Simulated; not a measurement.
System: SrCoO₂, 4 atoms in the cell.

These are results of PBE+U, plane waves, PAW datasets (generated hard set) in a development build, not measurements.

Cutoff 700 eV; k-mesh 2×2×2 Γ-centred; Fermi–Dirac smearing of 0.15 eV; starting moments Co1 3 μB; U(eff) = 4 eV on Co d (Dudarev, default projectors).

```xyz
4
Lattice="4.0630 0.0702 -0.0172 0.0702 3.8717 0.0709 -0.0149 0.0614 3.4942" Properties=species:S:1:pos:R:3 pbc="T T T"
Co    1.0161    3.5043    2.2394
Sr    3.1252    5.4791    3.8958
O     3.1280    3.6153    2.0909
O     1.0093    5.3528    2.0772
```

Forces on the other atoms:

```tsv
atom	Fx (eV/Å)	Fy (eV/Å)	Fz (eV/Å)
Sr2	-0.200	0.144	0.022
O3	-0.802	-0.779	0.483
```

What forces (eV/Å) act on O4 and Co1, and what is the pressure?

O4: (0.535, 1.548, 0.338); Co1: (0.464, -0.914, -0.843). The pressure is 3.69 GPa.

The stress includes the program's correction for the finite plane-wave basis.

The k-mesh is coarse, so these values belong to this mesh and can lie far from the converged ones. The cell is a model and need not be the structure known for this compound. With open shells the self-consistent state may not be the lowest one.
